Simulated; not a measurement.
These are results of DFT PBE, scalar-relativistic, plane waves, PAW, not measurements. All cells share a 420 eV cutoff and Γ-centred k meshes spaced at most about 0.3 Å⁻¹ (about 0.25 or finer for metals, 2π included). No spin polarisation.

Each guess is relaxed in cell and atoms at zero pressure, on a coarse mesh first where it starts far from rest and then on a converged one. The steps can't lower the symmetry of the start, but it can rise. Energies are static (0 K, no zero-point motion).

Two unrelaxed guesses for TiTeAs₃:

A.

Space group Pm-3m (No. 221). a = 4.603 Å, b = 4.603 Å, c = 4.603 Å, α = 90.00°, β = 90.00°, γ = 90.00°
| atom | site | symmetry | x | y | z |
| --- | --- | --- | --- | --- | --- |
| Ti | 1a | m-3m | 0.0000 | 0.0000 | 0.0000 |
| Te | 1b | m-3m | 0.5000 | 0.5000 | 0.5000 |
| As | 3d | 4/mm.m | 0.5000 | 0.0000 | 0.0000 |

B.

Space group R-3m:H (No. 166). a = 5.444 Å, b = 5.444 Å, c = 15.142 Å, α = 90.00°, β = 90.00°, γ = 120.00°
```json
{"atom": "Ti", "site": "3b", "symmetry": "-3m", "x": "0.6667", "y": "0.3333", "z": "0.8333"}
{"atom": "Te", "site": "3a", "symmetry": "-3m", "x": "0.0000", "y": "0.0000", "z": "0.0000"}
{"atom": "As", "site": "9e", "symmetry": ".2/m", "x": "0.5000", "y": "0.0000", "z": "0.0000"}
```

Question: Where do they end, and which end is lower?

Answer: B ends lower, by 124 meV/atom. A: Pm-3m at 19.5 Å³/atom → Pm-3m (cubic perovskite type) at 24.0 Å³/atom; B: R-3m at 25.9 Å³/atom → R-3m at 23.9 Å³/atom. Counting As atoms around Te and Ti (those within 1.25 times the shortest such distance or 1.15 times the sum of covalent radii, 1.27 where that leaves under three; the shortest distance is added where it exceeds 1.18 times the sum of covalent radii), the end of A has Ti 6, Te 12 from 3.5 Å and the end of B has Ti 6, Te 6 from 3.0 Å. End of A. Conventional cell: a = 4.930 Å. Around Ti lie 6 As at 2.47 Å; around Te lie 12 As at 3.49 Å; As is surrounded by 2 Ti at 2.47 Å, 4 Te at 3.49 Å and 8 As at 3.49 Å. End of B. Conventional cell: a = 6.088 Å, c = 11.182 Å. Ti is surrounded by 6 As at 2.56 Å; Te is surrounded by 6 As at 3.04 Å; around As lie 2 Ti at 2.56 Å, 4 As at 3.04 Å and 2 Te at 3.04 Å.

Ends held by symmetry can be saddle points. Neither end is the lowest form computed: that has space group Pmmm (No. 47) and lies 106 meV/atom below the better end. Even the lowest of the cells shown lies +0.07 eV/atom against the elements. Spin–orbit coupling, which can matter for Te, is left out. Some candidate types were left out of the draw beforehand, so a known form may be missing.
